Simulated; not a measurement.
A relaxed cell of NaSr2Sn3 is given with its symmetry left out. The cell was found from a structure generator's guess, not taken from experiment.

Computed with DFT PBE, scalar-relativistic, plane waves, PAW. Cutoff 420 eV, Γ-centred mesh, Gaussian smearing, no spin polarisation.

```
Na Sr Sn
1.0
     3.23341    1.86681    5.06466
    -3.23341    1.86681    5.06466
     0.00000   -3.73362    5.06466
Na Sr Sn
1 2 3
Direct
  0.50000 0.50000 0.50000
  0.12659 0.12659 0.12659
  0.87341 0.87341 0.87341
  0.50000 0.50000 0.00000
  0.50000 0.00000 0.50000
  0.00000 0.50000 0.50000
```

The zero of energy is the elements' standard structures at the same level; no fitted shifts are applied. The references include grey tin.

(1) Find its symmetry and describe it.

(2) How far does it lie from the elements in energy?

(3) Is it a metal?

## Answers

(1) R-3m (No. 166). Conventional cell: a = 6.467 Å, c = 15.194 Å. Around Na lie 6 Sn at 3.15 Å and 6 Sr at 3.78 Å; around Sr lie 9 Sn at 3.65–3.76 Å, 3 Na at 3.78 Å and 4 Sr at 3.85–3.93 Å; Sn has 2 Na at 3.15 Å, 4 Sn at 3.23 Å and 6 Sr at 3.65–3.76 Å.

(2) −0.44 eV/atom. It lies below the elements, which doesn't yet make it stable against other compounds or structures.

(3) Yes, bands cross the Fermi level on the 6×6×6 mesh.

The last run used a 6×6×6 mesh for its 6-atom cell and Gaussian smearing of 0.10 eV. A later test with randomly moved atoms led to a structure 5 meV/atom lower, so this end is a saddle point or a shallow minimum.

Wall times with 6 atoms in the input, where recorded: PBE single point, 0.91 s; PBE cell relaxation, 6.6 s. They ran on 4 threads of Intel Xeon Platinum 8488C (Sapphire Rapids). Launch command: `dft run input.yaml --threads 4 --pin off --max-ram 8192MiB --backend cpu --events-out ev --progress --plain --runs-dir out`. This isn't a like-for-like benchmark. The hosts were shared, so the times are rough. The program was a development build.
